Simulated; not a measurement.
The elements of this relaxed trial crystal are hidden behind letters.

```
lattice vectors (Å)
   6.1271    0.0000    0.0000
   0.0000    6.1271    0.0000
   0.0000    0.0000    6.1271
fractional positions
X 0.0000 0.0000 0.0000
Z 0.5000 0.0000 0.5000
Z 0.5000 0.5000 0.0000
Z 0.0000 0.5000 0.5000
Q 0.0000 0.5000 0.0000
Q 0.5000 0.5000 0.5000
Q 0.0000 0.0000 0.5000
Q 0.5000 0.0000 0.0000
```

These are results of DFT PBE, scalar-relativistic, plane waves, PAW, not measurements. Plane waves to 420 eV, a 6×6×6 mesh through Γ for the 8-atom cell and 0.10 eV Gaussian smearing; no spin polarisation.

| Quantity | Value |
| --- | --- |
| Space group | Pm-3m (No. 221) |
| Conventional cell | a = 6.127 Å |
| Volume per atom | 28.75 Å³ |
| Density | 6.11 g/cm³ |
| Energy over the elements | −0.10 eV/atom |
| Gap on the 6×6×6 mesh of the 8-atom cell | 0 eV (the bands meet within 0.015 eV) |

Energies are uncorrected and count from the elements' standard states at the same level.

Question: X is a p-block element of period 5, Z is a p-block element of period 4 and Q is a p-block element of period 5. Which elements are they?

Answer: X = Sn, Z = Ge, Q = Te, so the formula is SnGe3Te4. Density times volume gives a mean mass of 6.11 × 28.75/1.6605 = 105.8 u per atom, and this set has 105.9 u. Sn is surrounded by 6 Te at 3.06 Å; around Ge lie 6 Te at 3.06 Å; around Te on a site of symmetry 4/mmm lie 2 Sn at 3.06 Å and 4 Ge at 3.06 Å; 1 more site not described. Other sets within the hints have nearly the same mass, so mass alone doesn't settle it; this one was computed.

Spin–orbit coupling, which can matter for Te, is left out. The zero gap may come from the functional, which often closes small gaps, or the cell may be a true semimetal. Symmetry constrained the relaxation, so the result can be a saddle point. Another cell of SnGe3Te4 relaxed alike, in Cm, lies 30 meV/atom lower, so this cell isn't the stable form at this level.

Wall time of the runs with 8 atoms in the input, where recorded: PBE single point, 29 s; PBE cell relaxation (2 runs), 3.8 to 26 min each. They ran on one thread of Intel Xeon at 2.5 GHz (Skylake/Cascade Lake). Launch command: `dft run input.yaml --threads 1 --pin off --max-ram 2560MiB --backend cpu --events-out ev --progress --plain --runs-dir out`. This isn't a like-for-like benchmark. The hosts were shared with other jobs. The program was a development build.
